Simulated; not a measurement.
# PtS: from pressures at one cell to lattice constants

```
Pt S
1.0
     0.00000    2.70742    2.70742
     2.70742    0.00000    2.70742
     2.70742    2.70742    0.00000
Pt S
1 1
Direct
  0.00000 0.00000 0.00000
  0.25000 0.25000 0.25000
```

The structure comes from a relaxation in the same program, started in the zincblende type, and has space group F-43m. Whether it is a known phase or the ground state wasn't checked.

No spin–orbit coupling, which matters for the heavy atoms here.

All-electron LAPW, scalar-relativistic.

Settings: a Γ-centred 12×12×12 k mesh, Fermi–Dirac smearing of 0.03 eV, basis error target 0.5 meV/atom, no spin polarisation.

With PBE, a Birch–Murnaghan fit over five volumes gives V0 = 19.86 Å³/atom, B0 = 115.2 GPa and B0′ = 5.13. At the listed cell (19.85 Å³/atom) the functionals give these pressures:

| functional | P (GPa) |
| --- | --- |
| PBE | 0.08 |
| LDA | -7.65 |
| PBEsol | -5.06 |
| r²SCAN | -2.84 |

(1) Taking the stiffness at this cell, B = B0 + B0′P = 115.6 GPa, to hold for all functionals, estimate each one's zero-pressure volume for this shape.

(2) A second PBEsol run at V/V(cell) = 0.96 gives -0.14 GPa. Use both PBEsol points to improve its estimate.

(3) A second r²SCAN run at V/V(cell) = 0.96 gives 2.32 GPa. Use both r²SCAN points to improve its estimate.

Results:

(1) Murnaghan's form from the cell, V0 = V (1 − B0′P/B)^(−1/B0′), gives LDA 18.75, PBEsol 19.08, r²SCAN 19.39 Å³/atom, against 19.86 for PBE; in length, LDA -1.9 %, PBEsol -1.3 %, r²SCAN -0.8 % from PBE. Each functional's own stiffness differs, by 20 to 30 % at times, and the shifts of volume are uncertain by as much.

(2) The mean modulus over that step is −ΔP/Δln V = 121 GPa. A Murnaghan curve with the same B0′ through both points has B0 = 134 GPa and V0 = 19.03 Å³/atom, which replaces the first estimate of 19.08.

(3) The mean modulus over that step is −ΔP/Δln V = 126 GPa. A Murnaghan curve with the same B0′ through both points has B0 = 128 GPa and V0 = 19.38 Å³/atom, which confirms the first estimate of 19.39.

Time and hardware: 10 timed runs behind this (inputs of 2 atoms) took 30 to 62 s of wall time each (median 40 s), on one thread (processor not recorded). The program was a development build.
